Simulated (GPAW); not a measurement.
# CuO (P-6m2) in GPAW: settings compared

One crystal, CuO, is run at these levels: B3LYP, PBE+D3(BJ); tasks: single point, relaxation of cell and atoms.

All numbers are computed with GPAW 26.7.0; they aren't measurements. Logs are shortened: lines on timing, memory, paths and dates and some standing lists are left out, and cuts for length are marked. The log counts tension as positive stress, the text compression.

### Step 1. The structure

The structure is hexagonal, space group P-6m2 (No. 187). Conventional cell: a = 2.836 Å, b = 2.836 Å, c = 2.768 Å, α = 90.00°, β = 90.00°, γ = 120.00°. Cu (site symmetry -6m2) is surrounded by 6 O at 2.14 Å. O (site symmetry -6m2) has 6 Cu at 2.14 Å as nearest neighbours.

Measurements of this composition are mostly on another form, of space group No. 15.

### Step 2. Single point, B3LYP

run.py reads:

```python
from ase import Atoms
from ase.dft.bandgap import bandgap
from ase.io import write
from gpaw import GPAW, PW

atoms = Atoms(['Cu', 'O'],
              cell=[[2.8363251093, 0.0, 0.0],
                    [-1.4181625547, 2.4563295981, 0.0],
                    [0.0, 0.0, 2.76811278]],
              scaled_positions=[[0.0, 0.0, 0.0],
                                [0.6666666667, 0.3333333333, 0.5]],
              pbc=True)

calc = GPAW(mode=PW(600),
            xc='B3LYP',
            kpts={'size': (4, 4, 4), 'gamma': True},
            occupations={'name': 'fermi-dirac', 'width': 0.05},
            nbands=15,
            convergence={'density': 1e-05, 'energy': 1e-05},
            maxiter=60,
            txt='gpaw.txt')
atoms.calc = calc
energy = atoms.get_potential_energy()
calc.write('gs.gpw')
write('result.traj', atoms)
print(f'Energy: {energy:.6f} eV')
print('Fermi level:', round(calc.get_fermi_level(), 4), 'eV')
print(f'Gap: {bandgap(calc)[0]:.4f} eV, direct: {bandgap(calc, direct=True)[0]:.4f} eV')
```

Potentials or basis: GPAW PAW data sets (gpaw-data 1.2.1), pw.

Run with:

```
$ OMP_NUM_THREADS=1 python run.py
```

gpaw.txt:

```text
__  _  _
 | _ |_)|_||  |
 |__||  | ||/\| - 26.7.0

Input parameters:
  mode=PW(ecut=600.0),
  convergence={'density': 1e-05, 'energy': 1e-05},
  kpts=MonkhorstPack(size=(4, 4, 4), gamma=True),
  maxiter=60,
  nbands=15,
  occupations=Occupations(name='fermi-dirac', width=0.05),
  xc=XC(name='B3LYP')

Diagonalizing LCAO Hamiltonian
Converting LCAO to pw mode

           O

       Cu

Atoms  # Å, Bohr magnetons
|   | symbol |        x |        y |        z |    initial magnetic moments |
|---|--------|----------|----------|----------|-----------------------------|
| 0 |     Cu | 0.000000 | 0.000000 | 0.000000 | ( 0.0000,  0.0000,  0.0000) |
| 1 |      O | 1.418163 | 0.818777 | 1.384056 | ( 0.0000,  0.0000,  0.0000) |

Unit cell  # Å
| periodic |         x |        y |        z |  lengths |     angles |
|----------|-----------|----------|----------|----------|------------|
|      yes |  2.836325 | 0.000000 | 0.000000 | 2.836325 |  90.000000 |
|      yes | -1.418163 | 2.456330 | 0.000000 | 2.836325 |  90.000000 |
|      yes |  0.000000 | 0.000000 | 2.768113 | 2.768113 | 120.000000 |

Number of symmetries: 12
Symmetry operations  # r_c * U_cc + t_c -> r_c
|    | kind |            matrix            |
|----|------|------------------------------|
|  0 |  σ   |  1, 1, 0,  0,-1, 0,  0, 0, 1 |
|  1 |  C2  |  1, 1, 0,  0,-1, 0,  0, 0,-1 |
|  2 |  E   |  1, 0, 0,  0, 1, 0,  0, 0, 1 |
|  3 |  σ   |  1, 0, 0,  0, 1, 0,  0, 0,-1 |
|  4 |  C3  |  0, 1, 0, -1,-1, 0,  0, 0, 1 |
|  5 |  S3  |  0, 1, 0, -1,-1, 0,  0, 0,-1 |
|  6 |  σ   |  0,-1, 0, -1, 0, 0,  0, 0, 1 |
|  7 |  C2  |  0,-1, 0, -1, 0, 0,  0, 0,-1 |
|  8 |  σ   | -1, 0, 0,  1, 1, 0,  0, 0, 1 |
|  9 |  C2  | -1, 0, 0,  1, 1, 0,  0, 0,-1 |
| 10 |  C3  | -1,-1, 0,  1, 0, 0,  0, 0, 1 |
| 11 |  S3  | -1,-1, 0,  1, 0, 0,  0, 0,-1 |

BZ-sampling:
  Number of BZ points: 64
  Number of IBZ points: 12

  Monkhorst-Pack size: [4, 4, 4]
  Monkhorst-Pack shift: [0.125, 0.125, 0.125]

K-points  # in reciprocal-cell coordinates
|     |                                coordinates |     weight |
|-----|--------------------------------------------|------------|
|   0 | (  0.00000000,   0.00000000,   0.00000000) | 0.01562500 |
|   1 | (  0.00000000,   0.00000000,   0.25000000) | 0.03125000 |
|   2 | (  0.00000000,   0.00000000,   0.50000000) | 0.01562500 |
|   3 | (  0.25000000,   0.00000000,   0.00000000) | 0.09375000 |
|   4 | (  0.25000000,   0.00000000,   0.25000000) | 0.18750000 |
|   5 | (  0.25000000,   0.00000000,   0.50000000) | 0.09375000 |
|   6 | (  0.50000000,   0.25000000,   0.00000000) | 0.09375000 |
|   7 | (  0.50000000,   0.25000000,   0.25000000) | 0.18750000 |
|   8 | (  0.50000000,   0.25000000,   0.50000000) | 0.09375000 |
|   9 | (  0.50000000,   0.50000000,   0.00000000) | 0.04687500 |
| ... |                                            |            |
|  11 | (  0.50000000,   0.50000000,   0.50000000) | 0.04687500 |

Plane wave coefficients: 660
Cutoff: 600.0 eV

Spin-components: 1 (collinear spins)
Bands:           15
Projectors:      11
Spin-degeneracy: 2
Datatype:        complex128

Parallelization:
  kpt:    1
  domain: 1
  band:   1

Density:
  Valence electrons: 17.0
  Components: 1
  Grid points: [18 18 16]
  Charge: 0.0  # |e|

Potential:
  Grid points: [18 18 16]

species:
  Cu:
    name:    Copper
    Z:       29.0
    valence: 11
    core:    18
    charge:  0.0  # [|e|]
    compensation charges:
      type: gauss
      rc: 0.33  # [Å]
      lmax: 2
    cutoffs:
      filter: 2.06  # [Å]
      core: 2.43  # [Å]
    projectors
    | kind |    occ | energy [eV] | rcut [Å] |
    |------|--------|-------------|----------|
    |   4s |  1.000 |      -4.609 |    1.164 |
    |   4p |  0.000 |      -0.698 |    1.164 |
    |   3d | 10.000 |      -5.039 |    1.058 |
    |    s |        |      22.603 |    1.164 |
    |    p |        |      26.513 |    1.164 |
    |    d |        |      22.172 |    1.058 |

    Using partial waves for Cu as LCAO basis

  O:
    name:    Oxygen
    Z:       8.0
    valence: 6
    core:    2
    charge:  0.0  # [|e|]
    compensation charges:
      type: gauss
      rc: 0.21  # [Å]
      lmax: 2
    cutoffs:
      filter: 1.17  # [Å]
      core: 0.83  # [Å]
    projectors
    | kind |    occ | energy [eV] | rcut [Å] |
    |------|--------|-------------|----------|
    |   2s |  2.000 |     -23.961 |    0.688 |
    |   2p |  4.000 |      -9.029 |    0.598 |
    |    s |        |       3.251 |    0.688 |
    |    p |        |      18.182 |    0.598 |
    |    d |        |       0.000 |    0.619 |

    Using partial waves for O as LCAO basis

Reference energy: -47062.304142  # eV

eigensolver:
  PPCG
  Converge bands: occupied
  niter=2

density mixing:
  MSR1-Mixer
  Pratt-step length: 0.05
  Maximum mixing coefficient: 0.75
  Old densities: 10
  SVD Regularization: 0.005
  Good broyden scale: 1.0
  Trust region scale: 1.0
  Backstep threshold: 4.0
  History deletion threshold: 6.0
  Fourier metric: weight=20.0, sigma=0.015

occupation numbers:
  Fermi-Dirac:
    width: 0.0500  # eV

poisson solver:
  ecut: 4800.0  # eV

xc functional:
  name: HYB_GGA_XC_B3LYP with 2 nearest neighbor stencil

convergence criteria:
- Maximum integral of absolute [dens]ity change: 1e-05 electrons / valence electron
- Maximum [total energy] change in last 3 cyles: 1e-05 eV / valence electron
- Maximum integral of absolute [eigenst]ate change: 4e-08 eV^2 / valence electron
maximum number of iterations: 60

IBZ(<points: 12, symmetries: 12>)
Occupied bands: 10
SCF iterations
|iter     | |      energy | eigst |  dens |
|---------|-|-------------|-------|-------|
|iter:   1| | -416.572051 | -0.08 |       |
|iter:   2| |  -19.373464 | -0.77 | -0.86 |
|iter:   3| |  -17.528594 | -0.92 | -0.93 |
|iter:   4| |  -18.118430 | -1.82 | -1.28 |
|iter:   5| |  -17.667951 | -1.49 | -1.26 |
|iter:   6| |  -18.581985 | -1.55 | -1.46 |
|iter:   7| |  -17.835450 | -2.13 | -1.18 |
|iter:   8| |  -17.565348 | -1.59 | -1.39 |
|iter:   9| |  -17.652447 | -3.92 | -1.99 |
|iter:  10| |  -17.664012 | -2.41 | -1.95 |
|iter:  11| |  -17.634340 | -3.21 | -1.89 |
|iter:  12| |  -17.635991 | -2.95 | -2.25 |
|iter:  13| |  -17.636091 | -5.04 | -2.32 |
|iter:  14| |  -17.635816 | -3.19 | -2.35 |
|iter:  15| |  -17.633159 | -4.35 | -2.39 |
|iter:  16| |  -17.632475 | -4.17 | -2.66 |
|iter:  17| |  -17.632769 | -6.26 | -3.28 |
|iter:  18| |  -17.632695 | -5.37 | -3.21 |
|iter:  19| |  -17.632718c| -6.90 | -4.11 |
|iter:  20| |  -17.632710c| -6.96 | -3.84 |
|iter:  21| |  -17.632709c| -7.16 | -4.39 |
|iter:  22| |  -17.632709c| -8.59c| -4.26 |
|iter:  23| |  -17.632709c| -7.83c| -4.38 |
|iter:  24| |  -17.632710c| -8.69c| -5.71c|

Converged in 24 steps
Energy contributions relative to reference atoms: (reference = -47062.304142)

Energy contributions:
  Kinetic:          11.654682
  Coulomb:         -11.892787
  Zero:              0.110644
  External:          0.000000
  Xc:              386.367788
  Entropy:          -0.012232
  Spinorbit:         0.000000
  Hybrid_Xc_Cc:      -324.103875
  Hybrid_Xc_Vc:       -31.674004
  Hybrid_Xc_Vv:       -48.089042
  ----------------------------
  Free energy:     -17.638826
  Extrapolated:    -17.632710

dipole moment: (-2.576902, -5.456492, -5.869280)  # |e|*Ang

Fermi level: 5.718
Eigenvalues  # (at kpt = [0.000, 0.000, 0.000])
| band index |      eig [eV] | occ [0-2] |
|------------|---------------|-----------|
|          0 |       -14.983 |     2.000 |
|          1 |         1.356 |     2.000 |
|          2 |         1.356 |     2.000 |
|          3 |         1.543 |     2.000 |
|          4 |         2.877 |     2.000 |
|          5 |         3.373 |     2.000 |
|          6 |         3.373 |     2.000 |
|          7 |         5.129 |     2.000 |
|          8 |         5.129 |     2.000 |
|          9 |         8.642 |     0.000 |
|         10 |        23.175 |     0.000 |
|         11 |        24.623 |     0.000 |
|         12 |        24.623 |     0.000 |
|         13 |        26.887 |     0.000 |
|         14 |        29.442 |     0.000 |

No gap
No difference between direct/indirect transitions
# Writing to gs.gpw (mode='')
```

Run time: 40 min. Hardware: 1 thread of Arm Neoverse V2, shared host; peak memory 0.23 GiB.

Results:

```
Free energy            : -17.6388 eV
Band gap on the k mesh : none (metal or under the smearing width)
```

Caveat: the k mesh is coarse (spacing up to 0.64 Å⁻¹), so the values aren't converged, least of all with exact exchange; exact exchange converges slowly with the k mesh, and this mesh is small; the PAW data sets were made with another functional, which shifts forces and pressure a little; an odd number of electrons without spin polarisation forces a metal; a magnetic or distorted state may lie lower; the run has no spin polarisation.

### Step 3. Relaxation of cell and atoms, PBE+D3(BJ), target pressure 5 GPa, at which the enthalpy is minimised

run.py reads:

```python
from ase.calculators.mixing import SumCalculator
from ase.filters import FrechetCellFilter
from ase.io import read, write
from ase.optimize import BFGS
from ase.units import GPa
from dftd3.ase import DFTD3
from gpaw import GPAW, PW

atoms = read('CuO.xyz')

calc = GPAW(mode=PW(800),
            xc='PBE',
            kpts={'size': (8, 8, 7), 'gamma': True},
            occupations={'name': 'fermi-dirac', 'width': 0.05},
            nbands=19,
            convergence={'density': 1e-05, 'energy': 1e-05},
            maxiter=150,
            txt='gpaw.txt')
atoms.calc = SumCalculator([calc, DFTD3(method='pbe', damping='d3bj')])
opt = BFGS(FrechetCellFilter(atoms, scalar_pressure=5 * GPa), trajectory='relax.traj', logfile='-')
done = opt.run(fmax=0.05, steps=100)
calc.write('gs.gpw')
write('result.traj', atoms)
print('Converged:', done)
print('Cell:', atoms.cell.cellpar().round(4))
print('Volume:', round(atoms.get_volume(), 4))
print(atoms.get_scaled_positions().round(5))
```

CuO.xyz reads:

```xyz
2
Lattice="2.8363251093 0.0000000000 0.0000000000 -1.4181625547 2.4563295981 0.0000000000 0.0000000000 0.0000000000 2.7681127800" Properties=species:S:1:pos:R:3 pbc="T T T"
Cu     0.0000000000      0.0000000000      0.0000000000
O      1.4181625548      0.8187765326      1.3840563900
```

Potentials or basis: GPAW PAW data sets (gpaw-data 1.2.1), pw.

Run with:

```
$ OMP_NUM_THREADS=1 python run.py
```

gpaw.txt:

```text
__  _  _
 | _ |_)|_||  |
 |__||  | ||/\| - 26.7.0

Input parameters:
  mode=PW(ecut=800.0),
  convergence={'density': 1e-05, 'energy': 1e-05},
  kpts=MonkhorstPack(size=(8, 8, 7), gamma=True),
  maxiter=150,
  nbands=19,
  occupations=Occupations(name='fermi-dirac', width=0.05),
  xc=XC(name='PBE')

Diagonalizing LCAO Hamiltonian
Converting LCAO to pw mode

           O

       Cu

Atoms  # Å, Bohr magnetons
|   | symbol |        x |        y |        z |    initial magnetic moments |
|---|--------|----------|----------|----------|-----------------------------|
| 0 |     Cu | 0.000000 | 0.000000 | 0.000000 | ( 0.0000,  0.0000,  0.0000) |
| 1 |      O | 1.418163 | 0.818777 | 1.384056 | ( 0.0000,  0.0000,  0.0000) |

Unit cell  # Å
| periodic |         x |        y |        z |  lengths |     angles |
[... 1417 lines left out ...]
|   | symbol |         x |        y |        z |    initial magnetic moments |
|---|--------|-----------|----------|----------|-----------------------------|
| 0 |     Cu | -0.000000 | 0.000000 | 0.000000 | ( 0.0000,  0.0000,  0.0000) |
| 1 |      O |  1.413335 | 0.815990 | 1.334608 | ( 0.0000,  0.0000,  0.0000) |

Unit cell  # Å
| periodic |         x |         y |        z |  lengths |     angles |
|----------|-----------|-----------|----------|----------|------------|
|      yes |  2.826671 |  0.000000 | 0.000000 | 2.826671 |  90.000000 |
|      yes | -1.413335 |  2.447969 | 0.000000 | 2.826671 |  90.000000 |
|      yes | -0.000000 | -0.000000 | 2.669216 | 2.669216 | 120.000000 |

Number of symmetries: 12
Symmetry operations  # r_c * U_cc + t_c -> r_c
|    | kind |            matrix            |
|----|------|------------------------------|
|  0 |  σ   |  1, 1, 0,  0,-1, 0,  0, 0, 1 |
|  1 |  C2  |  1, 1, 0,  0,-1, 0,  0, 0,-1 |
|  2 |  E   |  1, 0, 0,  0, 1, 0,  0, 0, 1 |
|  3 |  σ   |  1, 0, 0,  0, 1, 0,  0, 0,-1 |
|  4 |  C3  |  0, 1, 0, -1,-1, 0,  0, 0, 1 |
|  5 |  S3  |  0, 1, 0, -1,-1, 0,  0, 0,-1 |
|  6 |  σ   |  0,-1, 0, -1, 0, 0,  0, 0, 1 |
|  7 |  C2  |  0,-1, 0, -1, 0, 0,  0, 0,-1 |
|  8 |  σ   | -1, 0, 0,  1, 1, 0,  0, 0, 1 |
[... 191 lines left out ...]
Stress tensor  # eV/Ang^3
|         x |         y |         z |
|-----------|-----------|-----------|
| -0.064381 | -0.000000 |  0.000000 |
| -0.000000 | -0.064381 |  0.000000 |
|  0.000000 |  0.000000 | -0.063195 |

Forces  # eV/Ang
|       x |       y |       z |
|---------|---------|---------|
| 0.00000 | 0.00000 | 0.00000 |  # Cu   0
| 0.00000 | 0.00000 | 0.00000 |  # O    1

# Writing to gs.gpw (mode='')
```

stdout:

```text
Step          Energy          fmax
BFGS:    0       -9.280106        0.944170
BFGS:    1       -9.293841        0.752122
BFGS:    2       -9.311891        0.131503
BFGS:    3       -9.312605        0.094032
BFGS:    4       -9.313830        0.095368
BFGS:    5       -9.314659        0.065508
BFGS:    6       -9.314819        0.018924
Converged: True
Cell: [  2.8267   2.8267   2.6692  90.      90.     120.    ]
Volume: 18.4699
[[1.      0.      0.     ]
 [0.66667 0.33333 0.5    ]]
```

Run time: 62 s. Hardware: 1 thread of Arm Neoverse V2, shared host; peak memory 0.2 GiB.

Results:

```yaml
Free_energy: -9.9048 eV
Relaxed_volume: 9.23 Å³/atom
Relaxed_cell: a = 2.827 Å, b = 2.827 Å, c = 2.669 Å, α = 90.00°, β = 90.00°, γ = 120.00°
Space_group_after_relaxing_to_0.05_Å: P-6m2 (No. 187)
Energy_change_on_relaxing_the_enthalpy_is_what_falls: -4.6 meV/atom
Ionic_steps: 7
Pressure_after_relaxing: 4.8 GPa
Band_gap_on_the_k_mesh: none (metal or under the smearing width)
Dispersion_energy_per_atom: -0.311 eV
```

Stress tensor (GPa, compression positive):
```
4.82 0.00 0.00
0.00 4.82 0.00
0.00 0.00 4.67
```

Step by step:
```tsv
step	energy change (eV)	largest force (eV/Å)	pressure (GPa)	volume (Å³)
1	0.0000	0.0000	-4.31	19.29
2	-0.0066	0.0000	-2.15	19.06
3	-0.0007	0.0000	6.38	18.29
4	-0.0033	0.0000	5.69	18.35
5	-0.0072	0.0000	4.83	18.44
6	-0.0095	0.0000	4.51	18.48
7	-0.0093	0.0000	4.77	18.47
```

Final structure:
```
CELL_PARAMETERS angstrom
2.82667 0.00000 0.00000
-1.41334 2.44797 0.00000
0.00000 0.00000 2.66922
ATOMIC_POSITIONS crystal
Cu 0.00000 0.00000 0.00000
O 0.66667 0.33333 0.50000
```

Caveat: with this Cu data set, volumes or pressures lay over 1.5 % or 2 GPa off other programs in two to four cells of ten; the real-space grid changes only in steps as the cell moves; an odd number of electrons without spin polarisation forces a metal; a magnetic or distorted state may lie lower; the run has no spin polarisation; semilocal functionals often make such compounds metallic where correlation or magnetic order opens a gap, which also shifts bond lengths; pairwise dispersion overbinds metals, which lowers pressure and volume.
